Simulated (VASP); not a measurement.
# B (P6/mmm) in VASP: notebook

The runs below take B through single point, with RPBE.

All numbers are computed with VASP 6.6.1; they aren't measurements. Logs are shortened: lines on timing, memory, paths and dates and some standing lists are left out, and cuts for length are marked.

### 1 The crystal as given

The structure is hexagonal, space group P6/mmm (No. 191). The conventional cell has a = 2.878 Å, b = 2.878 Å, c = 2.843 Å, α = 90.00°, β = 90.00°, γ = 120.00°. Around B (site symmetry 6/mmm) lie 12 B at 2.19 Å. B (site symmetry -6m2) is surrounded by 3 B at 1.66 Å.

This isn't the form of B at room conditions, which is rhombohedral.

### 2 Single point, RPBE

INCAR reads:

```
PREC = Accurate
ENCUT = 520
EDIFF = 1E-6
ISMEAR = -1
SIGMA = 0.1
LREAL = False
LASPH = True
NELM = 100
ALGO = Normal
ISIF = 2
LWAVE = False
LCHARG = False
GGA = RP
NBANDS = 12
```

KPOINTS reads:

```
Automatic mesh
0
Gamma
  17 17 15
```

POSCAR reads:

```
B
1.0
    2.8783155179      0.0000000000      0.0000000000
   -1.4391577590      2.4926943586      0.0000000000
    0.0000000000      0.0000000000      2.8427084702
B
3
Direct
    1.0000000000      0.0000000000      0.0000000000
    0.3333333333      0.6666666667      0.5000000000
    0.6666666667      0.3333333333      0.5000000000
```

Potentials or basis: VASP PAW PBE potentials, release 64 (B).

On the command line:

```bash
cat potpaw_PBE.64/B/POTCAR > POTCAR
mpirun -np 1 vasp_std > vasp.out
```

OUTCAR:

```text
PREC = Accurate
   ENCUT = 520
   EDIFF = 1E-6
   ISMEAR = -1
   LREAL = False
   LASPH = True
   NELM = 100
   ISIF = 2
   GGA = RP

 ion  position               nearest neighbor table
   1  0.000  0.000  0.000-
   2  0.333  0.667  0.500-   3 1.66   3 1.66   3 1.66
   3  0.667  0.333  0.500-   2 1.66   2 1.66   2 1.66

  LATTYP: Found a hexagonal cell.
 ALAT       =     2.8783155179
 C/A-ratio  =     0.9876292062

  Lattice vectors:

 A1 = (   2.8783155179,   0.0000000000,   0.0000000000)
 A2 = (  -1.4391577590,   2.4926943586,   0.0000000000)
 A3 = (   0.0000000000,   0.0000000000,   2.8427084702)

Analysis of symmetry for initial positions (statically):
=====================================================================
 Subroutine PRICEL returns:
 Original cell was already a primitive cell.

 Routine SETGRP: Setting up the symmetry group for a
 hexagonal supercell.

 Subroutine GETGRP returns: Found 24 space group operations
 (whereof 24 operations were pure point group operations)
 out of a pool of 24 trial point group operations.

The static configuration has the point symmetry D_6h.

Analysis of symmetry for dynamics (positions and initial velocities):
=====================================================================
 Subroutine PRICEL returns:
 Original cell was already a primitive cell.

 Routine SETGRP: Setting up the symmetry group for a
 hexagonal supercell.

 Subroutine GETGRP returns: Found 24 space group operations
 (whereof 24 operations were pure point group operations)
 out of a pool of 24 trial point group operations.

The dynamic configuration has the point symmetry D_6h.

 Subroutine INISYM returns: Found 24 space group operations
 (whereof 24 operations are pure point group operations),
 and found     1 'primitive' translations

----------------------------------------------------------------------------------------

                                     Primitive cell

  volume of cell :      20.3958

  direct lattice vectors                    reciprocal lattice vectors
     2.878315518  0.000000000  0.000000000     0.347425428  0.200586164  0.000000000
    -1.439157759  2.492694359  0.000000000     0.000000000  0.401172328  0.000000000
     0.000000000  0.000000000  2.842708470     0.000000000  0.000000000  0.351777191

  length of vectors
     2.878315518  2.878315518  2.842708470     0.401172328  0.401172328  0.351777191

  position of ions in fractional coordinates (direct lattice)
     0.000000000  0.000000000  0.000000000
     0.333333333  0.666666667  0.500000000
     0.666666667  0.333333333  0.500000000

  ion indices of the primitive-cell ions
   primitive index   ion index
                 1           1
                 2           2
                 3           3

----------------------------------------------------------------------------------------

 KPOINTS: Automatic mesh

Automatic generation of k-mesh.
 Grid dimensions read from file:
 generate k-points for:   17   17   15

 Generating k-lattice:

  Cartesian coordinates                     Fractional coordinates (reciprocal lattice)
     0.020436790  0.011799186  0.000000000     0.058823529 -0.000000000  0.000000000
     0.000000000  0.023598372  0.000000000     0.000000000  0.058823529  0.000000000
     0.000000000  0.000000000  0.023451813     0.000000000  0.000000000  0.066666667

  Length of vectors
     0.023598372  0.023598372  0.023451813

  Shift w.r.t. Gamma in fractional coordinates (k-lattice)
     0.000000000  0.000000000  0.000000000

 Subroutine IBZKPT returns following result:
 ===========================================

 Found    264 irreducible k-points:

 Following reciprocal coordinates:
            Coordinates               Weight
  0.000000  0.000000  0.000000      1.000000
  0.058824 -0.000000  0.000000      6.000000
  0.117647 -0.000000  0.000000      6.000000
  0.176471 -0.000000  0.000000      6.000000
  0.235294 -0.000000  0.000000      6.000000
  0.294118  0.000000  0.000000      6.000000
[... 16 lines left out ...]
  0.411765  0.117647  0.000000     12.000000
  0.176471  0.176471  0.000000      6.000000
 [... further k-points ...]
   k-points           NKPTS =    264   k-points in BZ     NKDIM =    264   number of bands    NBANDS=     12
   number of dos      NEDOS =    301   number of ions     NIONS =      3
   total plane-waves  NPLWV =  13824
   dimension x,y,z NGX =    24 NGY =   24 NGZ =   24
   dimension x,y,z NGXF=    48 NGYF=   48 NGZF=   48
   ions per type =               3
   NGX,Y,Z   is equivalent  to a cutoff of  13.86, 13.86, 14.04 a.u.
   NGXF,Y,Z  is equivalent  to a cutoff of  27.72, 27.72, 28.07 a.u.
 SYSTEM =  unknown system
   PREC   = accura    normal or accurate (medium, high low for compatibility)
   ISTART =      0    job   : 0-new  1-cont  2-samecut
   ICHARG =      2    charge: 1-file 2-atom 10-const
   ISPIN  =      1    spin polarized calculation?
   LNONCOLLINEAR =      F non collinear calculations
   LSORBIT =      F    spin-orbit coupling
   LASPH  =      T    aspherical Exc in radial PAW
   ENCUT  =  520.0 eV  38.22 Ry    6.18 a.u.   5.35  5.35  5.29*2*pi/ulx,y,z
   NELM   =    100;   NELMIN=  2; NELMDL= -5     # of ELM steps
   EDIFF  = 0.1E-05   stopping-criterion for ELM
   LREAL  =      F    real-space projection
   EDIFFG = 0.1E-04   stopping-criterion for IOM
   NSW    =      0    number of steps for IOM
   IBRION =     -1    ionic relax: 0-MD 1-quasi-New 2-CG
   NFREE  =      0    steps in history (QN), initial steepest desc. (CG)
   ISIF   =      2    stress and relaxation
   ISYM   =      2    0-nonsym 1-usesym 2-fastsym
   POTIM  = 0.5000    time-step for ionic-motion
   TEBEG  =    0.0;   TEEND  =   0.0 temperature during run
   PSTRESS=    0.0 pullay stress
   NELECT =       9.0000    total number of electrons
   NUPDOWN=      -1.0000    fix difference up-down
   EMIN   =  10.00;   EMAX   =-10.00  energy-range for DOS
   EFERMI =   0.00;   METHOD = LEGACY
   ISMEAR =    -1;   SIGMA  =   0.10  broadening in eV -4-tet -1-fermi 0-gaus
   EFERMI_NEDOS =   21; number of points for ismear=-14 and -15
   IALGO  =     38    algorithm
   IMIX   =      4    mixing-type and parameters
     AMIX     =   0.40;   BMIX     =  1.00
     AMIX_MAG =   1.60;   BMIX_MAG =  1.00
  volume/ion in A,a.u.               =       6.80        45.88
  Fermi-wavevector in a.u.,A,eV,Ry     =   1.246357  2.355273 21.135365  1.553405
  Thomas-Fermi vector in A             =   2.380538
   LORBIT       =      0    0 simple, 1 ext, 2 COOP (PROOUT), +10 PAW based schemes
   GGA     = RP    functional components
   LHFCALC =     F    Hartree Fock is set to
   AEXX    =    0.0000 exact exchange contribution
   IVDW    =     0    specifies the selected vdW correction
   LEPSILON=     F    determine dielectric tensor
   LRPA    =     F    only Hartree local field effects (RPA)
 non-spin polarized calculation
  energy-cutoff  :      520.00
  volume of cell :       20.40
 maximum number of plane-waves:       575
 NGX is ok and might be reduce to    24
   NGX = 11   NGY = 11   NGZ = 11

 number of electron       9.0000000 magnetization

 Free energy of the ion-electron system (eV)
  ---------------------------------------------------
  ext. energy  EPLUGINS =         0.00000000
  ---------------------------------------------------
  free energy    TOTEN  =       -16.15806674 eV

  energy without entropy =      -16.14347799  energy(sigma->0) =      -16.15077236

 E-fermi :   8.0557     XC(G=0): -12.2630

 val. band max:        8.0224141257   @ k =   0.3529   0.1765   0.3333
 cond. band min:       8.0700128872   @ k =   0.4706  -0.0000   0.0667
 fundamental gap:      0.0475987615
 Fermi energy:         8.0557094563

 k-point     1 :       0.0000    0.0000    0.0000
  band No.  band energies     occupation
      1      -8.7735      2.00000
      2       3.8683      2.00000
      3       7.0325      1.99993
      4       7.0325      1.99993
      5       8.9712      0.00021
      6       8.9712      0.00021
      7      10.0846      0.00000
      8      17.4121      0.00000
      9      17.5007      0.00000
     10      18.9303      0.00000
     11      20.2939      0.00000
     12      21.7411      0.00000

 k-point     2 :       0.0588   -0.0000    0.0000
  band No.  band energies     occupation
      1      -8.7070      2.00000
      2       3.9463      2.00000
      3       6.3665      2.00000
      4       6.5350      2.00000
      5       9.2834      0.00001
      6       9.5584      0.00000
      7      10.1370      0.00000
      8      17.5226      0.00000
      9      17.7885      0.00000
     10      18.7435      0.00000
     11      20.0665      0.00000
     12      21.6737      0.00000

 k-point     3 :       0.1176   -0.0000    0.0000
  band No.  band energies     occupation
      1      -8.5076      2.00000
      2       4.1800      2.00000
      3       5.0430      2.00000
      4       5.6874      2.00000
      5       9.6156      0.00000
      6      10.3098      0.00000
      7      10.6613      0.00000
      8      17.7413      0.00000
      9      18.1850      0.00000
     10      18.5150      0.00000
     11      19.4615      0.00000
     12      21.5474      0.00000
[... 286 lines left out ...]
 k-point    23 :       0.4118    0.1176    0.0000
  band No.  band energies     occupation
      1      -4.3835      2.00000
      2      -3.2466      2.00000
      3       1.5340      2.00000
      4       8.9558      0.00025
      5      10.2904      0.00000
      6      10.4662      0.00000
      7      12.9608      0.00000
      8      14.4868      0.00000
      9      14.9942      0.00000
     10      15.6965      0.00000
     11      22.4904      0.00000
     12      26.5448      0.00000

 k-point    24 :       0.1765    0.1765    0.0000
  band No.  band energies     occupation
      1      -6.9851      2.00000
      2       1.5243      2.00000
      3       1.5291      2.00000
      4       5.9587      2.00000
      5      10.7770      0.00000
      6      11.9865      0.00000
      7      13.1623      0.00000
      8      15.1621      0.00000
      9      15.9492      0.00000
     10      17.0435      0.00000
     11      18.8734      0.00000
     12      24.6600      0.00000

 [... further k-points ...]

------------------------ aborting loop because EDIFF is reached ----------------------------------------

  FORCE on cell =-STRESS in cart. coord.  units (eV):
  Direction    XX          YY          ZZ          XY          YZ          ZX
  --------------------------------------------------------------------------------------
  -------------------------------------------------------------------------------------
  Total       -0.0182300     -0.0182300     -0.0130292      0.0000000     -0.0000000      0.0000000
  in kB       -1.4320472     -1.4320472     -1.0235043      0.0000000     -0.0000000      0.0000000
  external PRESSURE =      -1.2958662 kB  Pullay stress =       0.0000000 kB

 VOLUME and BASIS-vectors are now :
 -----------------------------------------------------------------------------
  energy-cutoff  :      520.00
  volume of cell :       20.40
      direct lattice vectors                 reciprocal lattice vectors
     2.878315518  0.000000000  0.000000000     0.347425428  0.200586164  0.000000000
    -1.439157759  2.492694359  0.000000000     0.000000000  0.401172328  0.000000000
     0.000000000  0.000000000  2.842708470     0.000000000  0.000000000  0.351777191

 POSITION                                       TOTAL-FORCE (eV/Angst)
 -----------------------------------------------------------------------------------
      0.00000      0.00000      0.00000        -0.000000      0.000000      0.000000
     -0.00000      1.66180      1.42135        -0.000000      0.000000      0.000000
      1.43916      0.83090      1.42135         0.000000     -0.000000     -0.000000
 -----------------------------------------------------------------------------------
    total drift:                                0.000000     -0.000000      0.000000

  FREE ENERGIE OF THE ION-ELECTRON SYSTEM (eV)
  ---------------------------------------------------
  free  energy   TOTEN  =       -16.1580667372 eV

  energy  without entropy=      -16.1434779876  energy(sigma->0) =      -16.15077236
```

Wall time 37 s (1 thread of Intel Xeon Platinum 8259CL at 2.50GHz (Skylake/Cascade Lake), shared host); peak memory 0.16 GiB.

Results:

| Item | Value |
| --- | --- |
| Free energy | -16.1581 eV |
| Pressure | -0.1 GPa |
| Band gap on the k mesh | none (metal or under the smearing width) |

Caveat: the PAW data sets were made with another functional, which shifts forces and pressure a little.

(Continued in part 2 of 2.)
